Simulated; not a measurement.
## BiF₃

The computed numbers are results of PBEsol, scalar-relativistic (no spin polarisation) in a plane-wave PAW code at 420 eV, Γ-centred 10×10×10 mesh, 0.05 eV Gaussian smearing. The datasets are the program's generated set soft_2.

```xyz
4
Lattice="0.0000 2.8476 2.8476 2.8476 0.0000 2.8476 2.8476 2.8476 0.0000" Properties=species:S:1:pos:R:3 pbc="T T T"
Bi    0.0000    0.0000    0.0000
F     2.8476    2.8476    2.8476
F     1.4238    1.4238    1.4238
F     4.2713    4.2713    4.2713
```

The start was a prototype's sites filled with these elements; the Crystallography Open Database holds the compound in this structure.

The cell is relaxed to zero pressure at this level.

Elastic constants come from the stress of slightly strained cells with relaxed atoms, in GPa, Voigt order xx, yy, zz, yz, xz, xy in the Cartesian frame of the vectors above.

Problem. Give the elastic tensor.

Solution. 
```
122 156 156   0   0   0
156 122 156   0   0   0
156 156 122   0   0   0
  0   0   0  85   0   0
  0   0   0   0  85   0
  0   0   0   0   0  85
```

Problem. Is the crystal mechanically stable, and what are its polycrystalline moduli?

Solution. Unstable: the tensor has an eigenvalue of -34 GPa, so some strain lowers the energy and averaged moduli mean nothing. This holds for the static lattice at 0 K; thermal motion can hold such a phase at higher temperature.

It took roughly 2.4 core-minutes on a shared host.

These numbers lack spin–orbit coupling.
